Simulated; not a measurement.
Structure: Al3BAs4 as one 8-atom ordering (Cm) on the zincblende lattice, at its r2SCAN minimum. The symmetry is Cm (No. 8, monoclinic); a = 12.822 Å, b = 3.846 Å, c = 6.736 Å, β = 99.5° in the conventional setting, 20.47 Å³ an atom. B is surrounded by 4 As at 2.09–2.26 Å; Al is surrounded by 4 As at 2.44–2.53 Å; Al is surrounded by 4 As at 2.40–2.46 Å; As is surrounded by 2 B at 2.26 Å and 2 Al at 2.46–2.53 Å; As is surrounded by 1 B at 2.13 Å and 3 Al at 2.46–2.47 Å; As is surrounded by 1 B at 2.09 Å and 3 Al at 2.41–2.42 Å; As is surrounded by 4 Al at 2.40–2.44 Å.

```cif
data_structure
_symmetry_space_group_name_H-M 'P 1'
_symmetry_Int_Tables_number 1
_cell_length_a 6.6932
_cell_length_b 6.6932
_cell_length_c 6.7364
_cell_angle_alpha 99.108
_cell_angle_beta 99.108
_cell_angle_gamma 33.389
_cell_volume 163.79
loop_
_atom_site_label
_atom_site_type_symbol
_atom_site_fract_x
_atom_site_fract_y
_atom_site_fract_z
_atom_site_occupancy
B1 B 0.99887 0.99887 0.99519 1
Al1 Al 0.49888 0.49888 0.50126 1
Al2 Al 0.25368 0.25368 0.76165 1
Al3 Al 0.74677 0.74677 0.23684 1
As1 As 0.55259 0.55259 0.15637 1
As2 As 0.05959 0.05959 0.71933 1
As3 As 0.83344 0.83344 0.94341 1
As4 As 0.30616 0.30616 0.43596 1
```

4 runs of a PAW code on this cell differ in the functional (and in the settings that go with it). Levels are in eV from each run's valence top; v1 is the last filled band, c1 the first empty one.

Run A, mean stress -0.1 GPa (compression positive):

| point | v5 | v3 | v1 | c1 | c2 | c3 |
| --- | --- | --- | --- | --- | --- | --- |
| Γ | -1.39 | -0.32 | 0.00 | 1.63 | 3.03 | 3.14 |
| C | -3.55 | -2.48 | -1.51 | 2.63 | 3.19 | 3.60 |
| Y₂ | -1.39 | -0.67 | -0.46 | 1.52 | 1.86 | 2.95 |
| M₂ | -2.24 | -1.75 | -0.51 | 2.06 | 2.94 | 3.75 |
| D | -2.75 | -2.32 | -1.46 | 1.99 | 2.25 | 2.95 |
| A | -1.58 | -1.23 | -0.80 | 2.33 | 3.63 | 3.79 |

Run B, mean stress 0.0 GPa (compression positive):

| point | v5 | v3 | v1 | c1 | c2 | c3 |
| --- | --- | --- | --- | --- | --- | --- |
| Γ | -1.34 | -0.32 | 0.00 | 1.19 | 2.67 | 2.82 |
| C | -3.38 | -2.37 | -1.46 | 2.28 | 2.84 | 3.21 |
| Y₂ | -1.32 | -0.63 | -0.44 | 1.08 | 1.55 | 2.65 |
| M₂ | -2.15 | -1.66 | -0.48 | 1.60 | 2.59 | 3.36 |
| D | -2.63 | -2.23 | -1.40 | 1.66 | 1.94 | 2.58 |
| A | -1.54 | -1.17 | -0.77 | 1.85 | 3.26 | 3.43 |

Run C, mean stress -0.2 GPa (compression positive):

| point | v5 | v3 | v1 | c1 | c2 | c3 |
| --- | --- | --- | --- | --- | --- | --- |
| Γ | -1.41 | -0.31 | 0.00 | 2.31 | 3.72 | 3.82 |
| C | -3.60 | -2.50 | -1.52 | 3.31 | 3.87 | 4.28 |
| Y₂ | -1.41 | -0.68 | -0.47 | 2.19 | 2.53 | 3.63 |
| M₂ | -2.27 | -1.78 | -0.52 | 2.74 | 3.62 | 4.44 |
| D | -2.79 | -2.36 | -1.48 | 2.66 | 2.93 | 3.63 |
| A | -1.59 | -1.26 | -0.82 | 3.02 | 4.32 | 4.48 |

Run D, mean stress +1.8 GPa (compression positive):

| point | v5 | v3 | v1 | c1 | c2 | c3 |
| --- | --- | --- | --- | --- | --- | --- |
| Γ | -1.30 | -0.32 | 0.00 | 0.88 | 2.23 | 2.36 |
| C | -3.30 | -2.29 | -1.40 | 1.94 | 2.46 | 2.82 |
| Y₂ | -1.28 | -0.62 | -0.42 | 0.82 | 1.23 | 2.22 |
| M₂ | -2.10 | -1.59 | -0.45 | 1.33 | 2.24 | 2.96 |
| D | -2.54 | -2.18 | -1.35 | 1.34 | 1.59 | 2.22 |
| A | -1.51 | -1.14 | -0.75 | 1.58 | 2.87 | 3.03 |

Question: Match the runs to PBE, r2SCAN, HSE06, PBE0.

Answer: A is HSE06, B is r2SCAN, C is PBE0, D is PBE. In order of the gap: PBE 0.82, r2SCAN 1.08, HSE06 1.52, PBE0 2.19 eV.

No spin polarisation and no zero-point or thermal motion; the cell was built from a prototype and may be hypothetical.

Spin-orbit coupling is left out.

The program warns that its thresholds are loose for a hybrid's stress.

The meshes of the hybrids are coarse, so their gaps aren't converged to the digits shown.

Wall-clock times with 8 atoms in the input: PBE band structure, 36 s; r2SCAN single point, 48 s; PBE relaxation, 75 s; r2SCAN relaxation, 85 s; PBE0 single point, 4.2 min; HSE06 single point, 4.4 min. They ran on 4 threads of AMD EPYC (Zen 3). Launch command: `dft run input.yaml --threads 4 --pin off --max-ram 6451MiB --backend cpu --events-out ev --progress --plain --runs-dir out`. Each time covers all that its run computed. The hosts were shared, so the times are rough. The program was a development build.
